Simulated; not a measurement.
Recipe of this trial structure of Sb2Se5: species swapped into a database cell of Al2Te5 (C2/m, No. 12), with Sb on the Al sites and Se on the Te sites. Lengths were set from tabulated atomic sizes, so they are only a guess.

```
CELL_PARAMETERS angstrom
7.01405 -2.08559 0.00000
7.01405 2.08559 0.00000
-6.20129 0.00000 8.10779
ATOMIC_POSITIONS crystal
Sb 0.37050 0.37050 0.09811
Sb 0.62950 0.62950 0.90189
Se 0.58146 0.58146 0.37375
Se 0.41854 0.41854 0.62625
Se 0.00000 0.00000 0.50000
Se 0.18148 0.18148 0.09993
Se 0.81852 0.81852 0.90007
```

These are results of DFT PBE, scalar-relativistic, plane waves, PAW, not measurements. Cutoff 420 eV, Gaussian smearing, Γ-centred meshes. Cell and atoms relax first on a coarse mesh, the cell is then made exact in the group found at 0.06 to 0.08 Å, and last on a converged mesh; the steps can't lower the symmetry of their start. No spin polarisation.

A guess keeps its type if space group and coordination stay and the shape of the cell changes little (axis ratios within about 15 %, angles within 6°); the volume may change.

Q: Does it keep its structure type, or change into something else?

A: It doesn't keep its type. The symmetry stays C2/m (No. 12). The volume per atom grows by 12.4 %, from 33.9 to 38.1 Å³. The shortest distance goes from 2.56 Å (Sb–Se) to 2.63 Å (Sb–Se). Counting neighbours within 15 % of an atom's shortest distance, the start has Sb 4, Se 1/3/4 and the end Sb 3, Se 2/3/4. In detail, at the end Sb has 3 Se at 2.63–2.64 Å; Se on a site of symmetry m has 1 Sb at 2.64 Å and 2 Se at 2.69 Å; Se on a site of symmetry 2/m is surrounded by 4 Se at 2.69 Å; 1 more site not described.

```
CELL_PARAMETERS angstrom
6.93754 -1.89729 0.00000
6.93754 1.89729 0.00000
-6.60028 0.00000 10.13044
ATOMIC_POSITIONS crystal
Sb 0.17221 0.17221 0.79667
Sb 0.82779 0.82779 0.20333
Se 0.16101 0.16101 0.57156
Se 0.83899 0.83899 0.42844
Se 0.50000 0.50000 0.50000
Se 0.17236 0.17236 0.08804
Se 0.82764 0.82764 0.91196
```

The last run used an 8×8×4 mesh (in the run's order of axes) for its 7-atom cell and Gaussian smearing of 0.02 eV. Weakly bound directions are ill-defined at this level, which has no dispersion term. Spin–orbit coupling, which can matter for Sb, is left out. A later test with randomly moved atoms came back to the same energy, though modes that don't fit the test's cell weren't probed.

In counts of neighbours, a slash parts the counts of unlike sites.

Cost: of two of the runs behind this (PBE cell relaxation; inputs of 7 atoms), the shorter took 74 s of wall time and the longer 11 min, on one thread of Intel Xeon 6975P-C (Granite Rapids). Launch command: `dft run input.yaml --threads 1 --pin off --max-ram 2560MiB --backend cpu --events-out ev --progress --plain --runs-dir out`. The hosts were shared, so the times are rough. The program was a development build.
